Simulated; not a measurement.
Run this with the Python package of the program (0.2.0) and show what comes out.

Script `prototypes.py`:
```python
"""Relaxed energies of ZnAg in several structure types."""

import dft as az
import numpy as np
import spglib


def cscl(a_site, b_site, a):
    return (
        az.Lattice.cubic(a)
        .space_group(221)
        .atom(a_site, [0, 0, 0])
        .atom(b_site, [0.5, 0.5, 0.5])
    )


def cuau(first, second, a):
    return (
        az.Lattice.from_parameters(a, a, 1.35 * a, alpha=90, beta=90, gamma=90)
        .space_group(123)
        .atom(first, [0, 0, 0])
        .atom(second, [0.5, 0.5, 0.5])
    )


def nias(a_site, b_site, a):
    return (
        az.Lattice.from_parameters(a, a, 1.6 * a, alpha=90, beta=90, gamma=120)
        .space_group(194)
        .atom(a_site, [0, 0, 0])
        .atom(b_site, [1 / 3, 2 / 3, 0.25])
    )


def compute(name, crystal):
    calc = (
        crystal.calculation()
        .functional("r2SCAN")
        .pseudopotentials("nc")
        .accuracy("medium")
        .scf(max_iterations=60)
        .kpoints(spacing=0.39)
        .occupations("gaussian", width=0.05)
        .stress()
        .band_table()
    )
    calc = calc.relax(force_tolerance=0.03, max_steps=60, cell=True)
    return calc.run(threads=1, pin="off")


def space_group(outcome):
    sites = outcome.report["lattice"]["sites"]
    kinds = sorted({site["symbol"] for site in sites})
    cell = (outcome.lattice.cell_ang, [site["position_frac"] for site in sites], [kinds.index(site["symbol"]) for site in sites])
    return spglib.get_spacegroup(cell, symprec=0.01)


def pressure_gpa(outcome):
    return float(np.trace(outcome.report["stress_gpa"]) / 3)

# a is a first guess in angstrom
phases = {}
phases["CsCl"] = cscl("Zn", "Ag", 3.16)
phases["CuAu"] = cuau("Zn", "Ag", 2.93)
phases["NiAs"] = nias("Zn", "Ag", 3.63)

done = {}
for name, crystal in phases.items():
    try:
        done[name] = compute(name, crystal)
    except az.NonConvergedError as error:
        print(name, "did not converge:", str(error)[:120])

energy = {name: o.report["energy_sigma0_ev"] / len(o.lattice.sites) for name, o in done.items()}
lowest = min(energy.values())
rows = [(name, len(o.lattice.sites), 1000 * (energy[name] - lowest), space_group(o), pressure_gpa(o)) for name, o in done.items()]
rows.sort(key=lambda row: row[2])
print("     phase       atoms  dE (meV/atom)  space group     P (GPa)")
for row in rows:
    print(f"{str(row[0]):>10}  {row[1]:10d}  {row[2]:13.1f}  {str(row[3]):>11}  {row[4]:10.2f}")
```

Running `python prototypes.py` prints:
```text
DeckWarning: basis.ecutwfc = 1306.14654 eV, auto-derived from the records' recommended cutoffs: set by Zn (normal level)
     phase       atoms  dE (meV/atom)  space group     P (GPa)
      CuAu           2            0.0  P4/mmm (123)       -0.00
      CsCl           2           65.1  Pm-3m (221)       -0.02
      NiAs           4          262.4  P6_3/mmc (194)        0.02
```
(Warnings from the package without file and line.)

By space group at the end of each run: P4/mmm (+0 meV an atom, 15.6 Å³), Pm-3m (+65 meV an atom, 15.6 Å³) and P6_3/mmc (+262 meV an atom, 18.1 Å³).

Notes:
- These settings explore the input space; cutoff and mesh may be short of convergence.
- Such functionals run on norm-conserving files made under PBE, which can move pressures by some GPa.
- Pressure is positive in compression.
- The cells are built on prototypes, so most aren't the phase found in nature. Rows bear the name of their start, and a relaxation keeps or raises the symmetry. Differences under about 40 meV an atom lie within the error of mesh and functional.
- Run time: 5.3 min on 1 thread of Arm Neoverse V2, with other jobs on the host, peak memory 1.2 GiB.
